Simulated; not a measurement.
# Cu(110) / 3 layers Rh(110) / Cu(110): resistance against film thickness

Aim: what a thin film of another metal adds to the resistance, first Cu(110) / 3 layers Rh(110) / Cu(110).

Main program and level: unnamed code; plane-wave DFT, PBE, PAW files; ballistic transport by layer matching (Landauer), zero bias.

## (1) The structure

The cell holds 15 atoms: 12 Cu and 3 Rh. Its edges and angles: a = 2.556 Å, b = 3.615 Å, c = 19.925 Å, α = 84.8°, β = 86.3°, γ = 90.0°. It derives from Cu and Rh. Regions: lead, 12 atoms (12 Cu); films, 3 atoms (3 Rh). The structure is stacked along c, and the current runs across the ab planes.

## (2) With 3 layers

The film is laid into the lead at the lead's in-plane lattice, and the cell closes on the lead's own image. The mesh across the current, 28×20, is finer than the density's, because channels open and close sharply across the zone. Energies from -1 to 1 eV in steps of 0.036 eV cover the slope of the Fermi function at 300 K, so the program can form a conductance.

The input, input.yaml:

```yaml
crystal:
  lattice:
    - [2.5561627297, 0.0, 0.0]
    - [0.0, 3.61496, 0.0]
    - [1.2780813649, 1.80748, 19.8015758559]
  atoms:
    - { symbol: Cu, position: [0.9838638933, 0.9838638933, 0.0322722134] }
    - { symbol: Cu, position: [0.4515916798, 0.4515916798, 0.0968166403] }
    - { symbol: Cu, position: [0.9193194664, 0.9193194664, 0.1613610672] }
    - { symbol: Cu, position: [0.387047253, 0.387047253, 0.2259054941] }
    - { symbol: Cu, position: [0.8547750395, 0.8547750395, 0.2904499209] }
    - { symbol: Cu, position: [0.3225028261, 0.3225028261, 0.3549943478] }
    - { symbol: Rh, position: [0.7875778129, 0.7875778129, 0.4248443742] }
    - { symbol: Rh, position: [0.25, 0.25, 0.5] }
    - { symbol: Rh, position: [0.7124221871, 0.7124221871, 0.5751556258] }
    - { symbol: Cu, position: [0.1774971739, 0.1774971739, 0.6450056522] }
    - { symbol: Cu, position: [0.6452249605, 0.6452249605, 0.7095500791] }
    - { symbol: Cu, position: [0.112952747, 0.112952747, 0.7740945059] }
    - { symbol: Cu, position: [0.5806805336, 0.5806805336, 0.8386389328] }
    - { symbol: Cu, position: [0.0484083202, 0.0484083202, 0.9031833597] }
    - { symbol: Cu, position: [0.5161361067, 0.5161361067, 0.9677277866] }
kpoints:
  mp_grid: { grid: [15, 11, 2] }
hamiltonian:
  xc: pbe
scf:
  occupations: { method: fermi_dirac, width: 0.1 }
output:
  transmission: { leads: [[0, 1]], kmesh: [28, 20], e_range: [-1.0, 1.0], de: 0.036 }
  write_potential: true
  write_density: true
  volumetric_format: npy
  elf: true
```

Launch:

```bash
> dft run input.yaml --threads 4 --pin off --max-ram 8192MiB --backend cpu --events-out ev --progress --plain --runs-dir out
```

Numbers of over 12 decimals in the logs are rounded to 6 here.

The program printed:

```text
Warning: crystal.symmetry: narrowed to the stabiliser of the k-point mesh — unitary ops 8 → 2; excluded 6 operations that carry a point of the 15×11×2 mesh (shift [0, 0, 0]) off the mesh (the run samples exactly the mesh kpoints.mp_grid names, as under crystal.symmetry.detect: false, and its converged state has the mesh's symmetry, not the crystal's; ε∞, the Born charges and the force constants of a linear response (`dielectric:` by the response, `phonons.method: dfpt`) are averaged over those of the crystal's operations that the state keeps within a tolerance, where `mesh_tensors`, `unaveraged_element` or `gamma_mean_max_change_ev_ang2` stands beside them; [rest of the remark cut]
Engine: dft, x86_64-unknown-linux-gnu
Pseudopotentials: kind: paw
Pseudopotential: Cu, paw, valence charge 19, recommended cutoff 420 eV (normal), Cu.paw
Pseudopotential: Rh, paw, valence charge 17, recommended cutoff 420 eV (normal), Rh.paw
Functional definition: PBE
  parameter kappa = 0.804
  parameter beta = 0.066725
  exchange = pbe_x(kappa = kappa, mu = beta*pi^2/3)
  correlation = pbe_c(beta = beta)
Crystal: 15 atoms, lattice volume = 182.975 Å³
Basis set: ecut = 420 eV, 3593 PW (Γ)
Bands: 168, of which v1, the nominal top of the filled ones, is band 140 counted from 1 (139 counted from 0)
Symmetry: 2 space group operations
k-points: 166 of 330
Non-local potential: Cu, projectors of the file, l = 0: 3, l = 1: 2, l = 2: 3, l = 3: 1
Non-local potential: Rh, projectors of the file, l = 0: 3, l = 1: 2, l = 2: 2, l = 3: 1
PAW form: soft (Blöchl's): semilocal exchange-correlation on the pseudo side does not see the compensation charge
PAW one-centre angular grid: Cu, 590 points (default); XC on 64 Gauss nodes
PAW one-centre angular grid: Rh, 590 points (default); XC on 64 Gauss nodes
Initial density: superposition of atomic densities (neutral atoms: chi_scale 0, normalization atom), corrected by the library's trained network
Initial wavefunctions: pseudopotential atomic-orbital guess
Functional: x = pbe(κ = 0.804, μ = 0.219515), c = pbe(β = 0.066725)
SCF iter   1: F=—  HF=-98710.328356 eV  |F-HF|=—  |Δ(HF+E_count)|=         —  Δρ=6.55e-3  dr2=4.03e-1  ethr=1.77e-3  ⟨swp⟩=4.9  Hψ=86931  notcnv=0  defer=1923
preconditioner: auto → Kerker (q_TF=auto, 2.927 Å⁻¹)  [metal: Δε(μ)=0.001 eV  Ē_g=9.570 eV  σ=0.100 eV  W_gap=0.00  n_scr=66 (ndim 8)  ℏωp=34.6 eV  f_vac=0.000  D(μ)=8.36/eV (n_scr^D=66)]
SCF iter   2: F=—  HF=-98710.325590 eV  |F-HF|=—  |Δ(HF+E_count)|=   2.77e-3  Δρ=2.64e-3  dr2=1.57e-1  ethr=1.44e-4  ⟨swp⟩=1.0  Hψ=32217  notcnv=0  defer=2043
SCF iter   3: F=—  HF=-98710.323457 eV  |F-HF|=—  |Δ(HF+E_count)|=   2.13e-3  Δρ=1.41e-3  dr2=4.19e-2  ethr=5.61e-5  ⟨swp⟩=1.0  Hψ=25364  notcnv=0  defer=2043
SCF iter   4: F=—  HF=-98710.322669 eV  |F-HF|=—  |Δ(HF+E_count)|=   7.88e-4  Δρ=6.40e-4  dr2=6.07e-3  ethr=1.50e-5  ⟨swp⟩=1.1  Hψ=25385  notcnv=0  defer=2043
SCF iter   5: F=—  HF=-98710.322484 eV  |F-HF|=—  |Δ(HF+E_count)|=   1.85e-4  Δρ=2.14e-4  dr2=6.94e-4  ethr=2.18e-6  ⟨swp⟩=1.3  Hψ=25713  notcnv=0  defer=2043
SCF iter   6: F=—  HF=-98710.322451 eV  |F-HF|=—  |Δ(HF+E_count)|=   3.24e-5  Δρ=1.33e-4  dr2=3.31e-5  ethr=2.49e-7  ⟨swp⟩=1.8  Hψ=26423  notcnv=0  defer=2043
SCF iter   7: F=—  HF=-98710.322481 eV  |F-HF|=—  |Δ(HF+E_count)|=   3.01e-5  Δρ=6.18e-5  dr2=2.04e-5  ethr=1.19e-8  ⟨swp⟩=2.2  Hψ=46561  notcnv=0  defer=2043
SCF iter   8: F=—  HF=-98710.322480 eV  |F-HF|=—  |Δ(HF+E_count)|=   1.21e-6  Δρ=2.03e-5  dr2=3.61e-6  ethr=7.30e-9  ⟨swp⟩=1.1  Hψ=25760  notcnv=0  defer=2043
SCF iter   9: F=—  HF=-98710.322480 eV  |F-HF|=—  |Δ(HF+E_count)|=   1.85e-7  Δρ=6.04e-6  dr2=5.06e-7  ethr=1.29e-9  ⟨swp⟩=1.2  Hψ=25676  notcnv=0  defer=2043
SCF iter  10: F=—  HF=-98710.322480 eV  |F-HF|=—  |Δ(HF+E_count)|=   4.87e-9  Δρ=5.03e-6  dr2=1.29e-7  ethr=3.58e-11  ⟨swp⟩=8.1  Hψ=91744  notcnv=0
SCF iter  11: F=-98710.322480 eV  HF=-98710.322480 eV  |F-HF|=4.67e-8  |Δ(HF+E_count)|=   5.88e-9  Δρ=4.15e-6  dr2=3.68e-8  ethr=3.58e-11  ⟨swp⟩=2.1  Hψ=52324  notcnv=0
SCF 1 converged in 11 iterations: F = -98710.322480 eV  dr2 = 3.68e-8
  greatest PAW one-centre occupation: 1.000 electrons in one spin orbital (limit 2), on the Cu atom at site 10 (counted from 0), in its partial waves of l = 0
transmission: 820 of 8178 steps passed
transmission: 1636 of 8178 steps passed
[...]
transmission: 8178 of 8178 steps passed
SCF converged after 11 iterations
Free energy (F): -98710.322480 eV
Harris-Foulkes:  -98710.322480 eV  (|F-HF|=4.67e-8)
Internal energy: -98710.046627 eV  (E = F + TS)
E sigma→0 (E₀):  -98710.184554 eV
Entropy (-TS):   -0.275853 eV (-18.390 meV/atom)
Fermi energy:    17.974478 eV
--- Per-component energies (eV) ---
  E_band       = -4500.849731
  E_kinetic    = 5322.461242
  E_local      = -57982.933047  (includes V_loc(G=0)·N_el)
  E_nonlocal   = 5741.827697
  E_hartree    = 25437.091091
  E_xc         = -1741.635228
  E_vxc        = -2224.273401  (∫ρ·V_xc dr)
  E_paw        = -30713.819419  (= ΣΔE_a)
  E_vpaw       = -6232.116596  (= ΣTr[D̂ρ^β])
  E_aug_tail   = 0.005882  (compensation charges beyond the density's cutoff)
  E_ewald      = -44773.044844
  E_smearing   = -0.275853  (= −TS)
  E_closure    = -0.000000  (closes the sum)
  Σ components = -98710.322480   (vs F -98710.322480, Δ=0.00e0)
--- Band table (eV; the first three rows and the last of 166) ---
  k-point 0: bands = [... 136 lower, 17.4434, 17.5328, 17.7372, 17.7921, 18.3157, 18.5843, 18.7229, 18.9250, ... 24 higher]
  k-point 1: bands = [... 136 lower, 17.4434, 17.5711, 17.7372, 17.8432, 18.1710, 18.3157, 18.7229, 19.6975, ... 24 higher]
  k-point 2: bands = [... 136 lower, 17.3394, 17.4959, 17.7220, 17.7435, 18.3874, 18.5428, 18.7006, 18.9298, ... 24 higher]
  k-point 165: bands = [... 136 lower, 17.9971, 18.1181, 18.2600, 18.4078, 18.5470, 18.9060, 19.0048, 19.4647, ... 24 higher]
--- Transmission ---
  basis      : 85 plane waves across, 29 finite elements along
  points     : 282, standing for a mesh of 28 x 20
  filling    : by the input's occupations and mesh, since the crystals that have channels conduct as metals do. If one of these is a semiconductor, that mesh has misplaced its level
  energies   : 56 from -1.000000 to 0.980000 eV about the Fermi level, 0.036000 eV apart; the leads are filled to 0.000000 eV, and channels, transmission and decay are at 0.008000 eV
  crystal 0  : Cu2, at the sites [0, 1], period 2.5562 Å, over 15.34 Å; its Hamiltonian steps by up to 36.6 meV: too much for a lead, lay more layers or, if its atoms are ordered, name the step of that order
    offset         : up to 0.0000 Å between an atom of the period and one for which it stands
    filled         : 14.3 meV over the level at which it is neutral
    channels       : 1.366071e0 a spin
    conductance    : 1.1422e15 S/m² at 300 K; may be off by some 0.0 % by where its bands' edges are placed, 4.1 % from the k-mesh, 0.0 % from the distance to neutral
    slowest decay  : 0.0721 /Å at (0.1071, 0.5000)
  junction   : crystal 0 to crystal 0, 0.00 to 17.25 Å
    transmission   : 8.126579e-1 a spin
    conductance    : 6.6999e14 S/m² at 300 K (6.5553e14 on every other point, 6.7060e14 on every other energy)
    error estimate : 0.1 % from the energy spacing and 0.3 % from band edges of the leads and from resonances (wavevectors taken as independent; lower de), 5.0 % from the k-mesh, 18.7 % from the steps of its leads' Hamiltonians or their offsets (lay more layers), 0.4 % from the distance to neutral
    resistance     : 6.1708e-4 Ω µm² beyond half of each lead's own
```

Elapsed: 6.2 min, on 4 threads of AMD EPYC 9R45, shared host; peak memory 3.5 GiB; 23 min of CPU time.

In the SCF lines HF is the Harris–Foulkes energy and dr2 the Hartree energy of the density residual, in eV; the loop may stop once dr2 is under the threshold and the program's other checks hold. Hψ counts applications of the Hamiltonian.

This step gave:

| Property | Result |
| --- | --- |
| free energy | -98710.3225 eV |
| energy at zero smearing | -98710.1846 eV |
| Fermi energy | 17.97 eV |
| cell area | 9.240 Å² |
| step of the lead's potential | 36.6 meV |
| ballistic conductance of the lead | 1.14e15 S/m² |
| estimated errors of the lead's conductance | 0, 4.1, 0 % (band edges, k-mesh, distance from neutral) |
| lead conductance per cell | 1.362 G₀ |
| conductance of the junction | 6.70e14 S/m² |
| junction conductance per cell | 0.7990 G₀ |
| estimated errors of the junction's conductance | 0.1, 0.3, 5, 18.7, 0.4 % (energy step, band edges, k-mesh, leads' steps, distance from neutral) |
| area resistance that the stack adds (contact term taken off, spin by spin) | 0.6171 fΩ m² |

Per spin. The transmission, zone mean by energy, zero at the Fermi level:

```csv
energy (eV),"transmission, zone mean"
-1.000,0.636
-0.964,0.638
-0.892,0.648
-0.856,0.661
-0.784,0.709
-0.748,0.732
-0.676,0.792
-0.640,0.825
-0.568,0.827
-0.532,0.818
-0.496,0.827
-0.460,0.819
-0.424,0.806
-0.352,0.748
-0.316,0.755
-0.244,0.781
-0.208,0.776
-0.136,0.792
-0.100,0.807
-0.028,0.787
0.008,0.813
0.080,0.813
0.116,0.822
0.188,0.816
0.224,0.826
0.296,0.833
0.332,0.850
0.404,0.835
0.440,0.823
0.512,0.816
0.548,0.831
0.620,0.792
0.656,0.780
0.728,0.803
0.764,0.803
0.836,0.796
0.872,0.790
0.944,0.792
0.980,0.794
```

Per spin. Open channels, zone mean, lead against energy, zero at the Fermi level:

energy (eV), open channels, zone mean, lead and a bar from the least value:
```
   -1.000       1.15 
   -0.928       1.17 ##
   -0.856       1.18 ####
   -0.784       1.22 #######
   -0.712       1.25 ##########
   -0.676       1.25 ##########
   -0.604       1.28 #############
   -0.532       1.27 ############
   -0.460       1.28 #############
   -0.388       1.31 ################
   -0.316       1.33 ##################
   -0.244       1.34 ###################
   -0.172       1.35 ####################
   -0.100       1.37 ######################
   -0.028       1.36 #####################
    0.008       1.37 ######################
    0.080       1.38 #######################
    0.152       1.37 ######################
    0.224       1.41 #########################
    0.296       1.42 ##########################
    0.368       1.43 ############################
    0.440       1.42 ###########################
    0.512       1.41 ##########################
    0.584       1.42 ##########################
    0.656       1.40 #########################
    0.692       1.40 #########################
    0.764       1.42 ###########################
    0.836       1.43 ############################
    0.908       1.45 ##############################
    0.980       1.45 ##############################
```

Transmission over k1 and k2. At 0.0080 eV from the Fermi level.

Ten even steps from '0' (0.00) to '9' (1.86):
```
8997067899980000089998760799
9875456677886000688776654578
7654444455555898555554444456
5344333322224787422223333443
3233335000015777510000533332
2233444100005666500001444332
2345420012155444551210024543
5335100023545222545320001533
5455545434321111123434545554
3234555554210000012455555432
5455545434321111123434545554
5335100023545222545320001533
2345420012155444551210024543
2233444100005666500001444332
3233335000015777510000533332
5344333322224787422223333443
7654444455555898555554444456
9875456677886000688776654578
8997067899980000089998760799
8899157999900000009999751998
```
Columns: k1 (b1) from -0.5 to 0.464; rows upwards: k2 (b2) from -0.5 to 0.45.

Open channels over k1 and k2. At 0.0080 eV from the Fermi level.

Ten even steps from '_' (0.00) to '@' (2.00):
```
@@@@@@@@@@@@@@@@@@@@@@@@__________@@@@@@@@@@@@@@@@@@@@@@
@@@@@@@@@@@@@@@@@@@@@@@@@@______@@@@@@@@@@@@@@@@@@@@@@@@
@@@@++++++++@@@@@@@@@@@@@@@@@@@@@@@@@@@@@@@@@@++++++++@@
@@@@++++++++++++@@@@@@@@@@@@@@@@@@@@@@@@@@++++++++++++@@
@@++++++++++++++++++@@@@@@@@@@@@@@@@@@++++++++++++++++++
@@++++++++++++++++++++++@@@@@@@@@@++++++++++++++++++++++
@@++++++++++++++++++++++++++++++++++++++++++++++++++++++
@@++++++++++++++++++++++++++++++++++++++++++++++++++++++
@@++++++++++++++++++++++++++++++++++++++++++++++++++++++
@@++++++++++++++++++++++++++++++++++++++++++++++++++++++
@@++++++++++++++++++++++++++++++++++++++++++++++++++++++
@@++++++++++++++++++++++++++++++++++++++++++++++++++++++
@@++++++++++++++++++++++++++++++++++++++++++++++++++++++
@@++++++++++++++++++++++@@@@@@@@@@++++++++++++++++++++++
@@++++++++++++++++++@@@@@@@@@@@@@@@@@@++++++++++++++++++
@@@@++++++++++++@@@@@@@@@@@@@@@@@@@@@@@@@@++++++++++++@@
@@@@++++++++@@@@@@@@@@@@@@@@@@@@@@@@@@@@@@@@@@++++++++@@
@@@@@@@@@@@@@@@@@@@@@@@@@@______@@@@@@@@@@@@@@@@@@@@@@@@
@@@@@@@@@@@@@@@@@@@@@@@@__________@@@@@@@@@@@@@@@@@@@@@@
@@@@@@@@@@@@@@@@@@@@@@______________@@@@@@@@@@@@@@@@@@@@
```
Columns: k1 (b1) from -0.5 to 0.464; rows upwards: k2 (b2) from -0.5 to 0.45.

ELF in the cb plane at fractional x = 0.177, with atoms of Rh and Cu within 0.2 Å of it. It is the smooth field of the valence electrons, not physical close to the nuclei.

Ten even steps from '0' (0.16) to '9' (0.77), each cell a mean:
```
02200100010010000001111111100111110000120000
00000100000010000001111211000111111001111000
00000000000011000001111111000111111111001111
01100000110000011100001111110111111111101111
01100000010011001001000111243111110001111101
01100000010021000014300013798411100100111000
00000000110000001013300014899720003851010122
00000110000000011000000112698511003971000397
02200100000011000000011111244111100220010165
```
Columns run along c (16.0 Å, from fractional 0.00 to 0.80 of the cell), rows up along b (3.6 Å). Atoms in or near the plane, at fractional coordinates: Rh at (0.50, 0.25), Cu at (0.65, 0.18), Cu at (0.77, 0.11).

Valence density in the cb plane at fractional x = 0.177, with atoms of Rh and Cu within 0.2 Å of it. It is the smooth field of the valence electrons, not physical close to the nuclei.

Ten steps, logarithmic in the rise over the least value, from '0' (0 e/Å³) to '9' (40 e/Å³), each cell a mean:
```
35530002442000011100001110000000000110000133
12210001221000012100001210000001100000000000
00000000000000001000001110000001100000000000
00001210000111000001000000000000000000000000
00002331000344100024410001233100000000000000
00001321001355200157730002565310013431000111
00000110000233100147630003677520026984001465
13210000000000000013310002466410027995102699
36530001221000000000000001233200013653001588
```
Columns run along c (16.0 Å, from fractional 0.00 to 0.80 of the cell), rows up along b (3.6 Å). Atoms in or near the plane, at fractional coordinates: Rh at (0.50, 0.25), Cu at (0.65, 0.18), Cu at (0.77, 0.11).

Electrostatic potential energy in the cb plane at fractional x = 0.177, with atoms of Rh and Cu within 0.2 Å of it. With pseudopotentials it is smooth inside the atoms' cores, unlike the true potential.

Ten even steps from '0' (-37 eV) to '9' (20 eV), each cell a mean:
```
52258997446999877899998899999999999889999755
86689998667999877899998789999999999999999999
99999999989999988999998889999998999999999999
99998779999878999998899999999999999999999999
99996458998534799864479998645899999999999999
99997668998523699830159996100489985458999878
99999889999755799841159995000179961004998422
75689999889988999975579997100289961003896100
52259997668999989999999999744799985226997300
```
Columns run along c (16.0 Å, from fractional 0.00 to 0.80 of the cell; values clipped at the 3rd and 97th percentile), rows up along b (3.6 Å). Atoms in or near the plane, at fractional coordinates: Rh at (0.50, 0.25), Cu at (0.65, 0.18), Cu at (0.77, 0.11).

The lead's potential steps by 37 meV from period to period, which the log calls too much for a lead. The program estimates the junction's conductance to 5 % from the k-mesh, 0.4 % from the leads' distance from neutral and 19 % from their steps.

By hand: 1/G − 1/G_lead = 1/0.6700 − 1/1.142 = 0.617 fΩ m² with G in 10¹⁵ S/m².

(Continued in part 2 of 3.)

[Logs are printed without paths, hosts, clocks, repeated set-up lines and the standing remarks that a program may print on its own settings, such as how far it seeks lower states.]

[Hosts, paths, dates, database ids (printed as entryN), source tags and the programs' standing remarks are cut or masked in the printed files.]
